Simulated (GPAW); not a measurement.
The system is PrO.

```
Pr O
1.0
     0.00000    2.40583    2.40583
     2.40583    0.00000    2.40583
     2.40583    2.40583    0.00000
Pr O
1 1
Direct
  0.50000 0.50000 0.50000
  0.00000 0.00000 0.00000
```

The cell comes from a database or a generator and needn't be the stable form of this composition.

Base run:

* Program: GPAW 26.7.0
* Functional: LDA
* Potentials or basis: the program's PAW data sets (release 1.2.1) made for this functional
* Cutoff: 600 eV
* Basis: pw
* k mesh: 7 × 7 × 7
* Occupations: gaussian, width 0.05 eV
* Spin: collinear spin, ferromagnetic start
* Starting moments: [2.0, 0.0] μB
* Fixed moment: 2 μB
* Hubbard terms: Pr f U = 4 eV

Its results: pressure 12.4 GPa; net moment 2.00 μB per cell; site moments Pr +1.97; O -0.04 μB.

Task: The run is repeated on the same cell with these changes: fixed moment from 2 μB to none. What comes out?

Result: Pressure 14.3 GPa; net moment 2.30 μB per cell; site moments Pr +2.11; O -0.04 μB.

Caveats: the cutoff is short for stress and forces, so pressures can be off by a GPa or more; one-centre terms of the f shell are cut off; the magnetic or orbital state may not be the lowest; the total moment is fixed, so each spin has its own Fermi level (some runs).

Run times: of two timed runs behind this (inputs of 2 atoms), the shorter took 20 s of wall time and the longer 21 s, on one thread of Intel Xeon 6975P-C (Granite Rapids) or Intel Xeon Platinum 8488C (Sapphire Rapids). The hosts were shared, so the times are rough.
